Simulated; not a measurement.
The calculation used DFT PBE, scalar-relativistic, plane waves, PAW. Cutoff 420 eV, Γ-centred meshes of about 0.25 Å⁻¹ or finer for metals and 0.3 Å⁻¹ for insulators (2π included), Gaussian smearing. No spin polarisation.

Relaxed structures of AlB₃P₄, with energies over the first row. Coordination counts P atoms around Al and B (those within 1.25 times the shortest such distance or 1.15 times the sum of covalent radii).

| # | form | sites | V (Å³/atom) | coordination | ΔE (meV/atom) |
| --- | --- | --- | --- | --- | --- |
| 1 | P-4m2 | Al 1a; B 2f, 1d; P 2g, 2g | 13.8 | Al 4, B 4 | 0 |
| 2 | Pmn2_1 | Al 2a; B 2a, 4b; P 2a, 4b, 2a | 13.8 | Al 4, B 4 | 1 |
| 3 | I-42m | Al 2a; B 2b, 4d; P 8i | 13.8 | Al 4, B 4 | 21 |
| 4 | R3m | Al 3a; B 3a, 3a, 3a; P 3a, 3a, 3a, 3a | 13.8 | Al 4, B 4 | 37 |

A further structure, relaxed alike:

```cif
data_structure
_symmetry_space_group_name_H-M 'P-43m'
_symmetry_Int_Tables_number 215
_cell_length_a 4.8157
_cell_length_b 4.8157
_cell_length_c 4.8157
_cell_angle_alpha 90.000
_cell_angle_beta 90.000
_cell_angle_gamma 90.000
_cell_volume 111.68
loop_
_atom_site_label
_atom_site_type_symbol
_atom_site_symmetry_multiplicity
_atom_site_Wyckoff_symbol
_atom_site_fract_x
_atom_site_fract_y
_atom_site_fract_z
_atom_site_occupancy
Al1 Al 1 a 0.00000 0.00000 0.00000 1
B1 B 3 c 0.00000 0.50000 0.50000 1
P1 P 4 e 0.26843 0.73157 0.73157 1
```

Question: Place it among the others.

Answer: It is the highest, 83 meV/atom above row 1, with space group P-43m (No. 215) and 14.0 Å³/atom. Counting P atoms around Al and B, this cell and row 1 both have Al 4, B 4. Al has 4 P at 2.24 Å; around B lie 4 P at 2.04 Å; around P lie 3 B at 2.04 Å and 1 Al at 2.24 Å.

With atoms moved at random, row 1, row 2 and row 3 came back. Row 4 and the further cell had no clear such test and can be saddle points.

Wall-clock times, where recorded: PBE cell relaxation (5 runs, 8 to 16 atoms), 21 s to 3.7 min each on one thread; PBE phonon run, 7.8 min on 3 threads. They ran on Arm Neoverse V2. Launch command of the longest: `dft run input.yaml --threads 3 --pin off --max-ram 7680MiB --backend cpu --events-out ev --progress --plain --runs-dir out`. The times give a sense of scale, and aren't a controlled comparison. The hosts were shared, so the times are rough. The program was a development build.
